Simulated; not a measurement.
The cell of TeAu2S3 is invented: species swapped into a database cell of InSn2Te3 (P-3m1, No. 164), with Te on the In sites, Au on the Sn sites and S on the Te sites. Lengths were set from tabulated atomic sizes, so they are only a guess.

```cif
data_structure
_symmetry_space_group_name_H-M 'P-3m1'
_symmetry_Int_Tables_number 164
_cell_length_a 4.1155
_cell_length_b 4.1155
_cell_length_c 10.1525
_cell_angle_alpha 90.000
_cell_angle_beta 90.000
_cell_angle_gamma 120.000
_cell_volume 148.92
loop_
_atom_site_label
_atom_site_type_symbol
_atom_site_symmetry_multiplicity
_atom_site_Wyckoff_symbol
_atom_site_fract_x
_atom_site_fract_y
_atom_site_fract_z
_atom_site_occupancy
Te1 Te 1 a 0.00000 0.00000 0.00000 1
S1 S 2 d 0.33333 0.66667 0.16576 1
S2 S 1 b 0.00000 0.00000 0.50000 1
Au1 Au 2 d 0.33333 0.66667 0.66867 1
```

These are results of DFT PBE, scalar-relativistic, plane waves, PAW, not measurements. Cutoff 420 eV, Gaussian smearing, Γ-centred meshes. Cell and atoms relax first on a coarse mesh, the cell is then made exact in the group found at 0.06 to 0.08 Å, and last on a converged mesh; the steps can't lower the symmetry of their start. No spin polarisation.

A guess keeps its type if space group and coordination stay and the shape of the cell changes little (axis ratios within about 15 %, angles within 6°); the volume may change.

Task: Does it keep its structure type, or change into something else?

Result: It keeps its type. The symmetry stays P-3m1 (No. 164). The volume per atom shrinks by 19.3 %, from 24.8 to 20.0 Å³. The shortest distance goes from 2.91 Å (Au–S and Te–S) to 2.66 Å (Au–S). The ratio c/a of the conventional cell changes by a factor of 0.96. Counting neighbours within 15 % of an atom's shortest distance, the start has Au 6, S 6, Te 6 and the end Au 6, S 6, Te 6.

Formation energies are uncorrected and refer to the elements' standard structures at the same level.

Task: At what energy does it end?

Result: +0.21 eV/atom. It can't be a ground state, since the elements alone are lower.

The last run used a 12×12×4 mesh (in the run's order of axes) for its 6-atom cell and Gaussian smearing of 0.10 eV. These runs have no spin–orbit coupling, which can matter for Au and Te. The reference forms of S and Te are held partly by dispersion forces, which this level lacks. A structure relaxed within its symmetry needn't be a true minimum. Another cell of the same search, in Pm, lies 136 meV/atom lower, so this cell isn't the stable form at this level.

Wall times with 6 atoms in the input, where recorded: PBE single point (2 runs), 15 s each; PBE cell relaxation (3 runs), 15 s to 10 min each. They ran on one thread of Arm Neoverse V1. Launch command: `dft run input.yaml --threads 1 --pin off --max-ram 2560MiB --backend cpu --events-out ev --progress --plain --runs-dir out`. Each time covers all that its run computed. The hosts were shared with other jobs. The program was a development build.
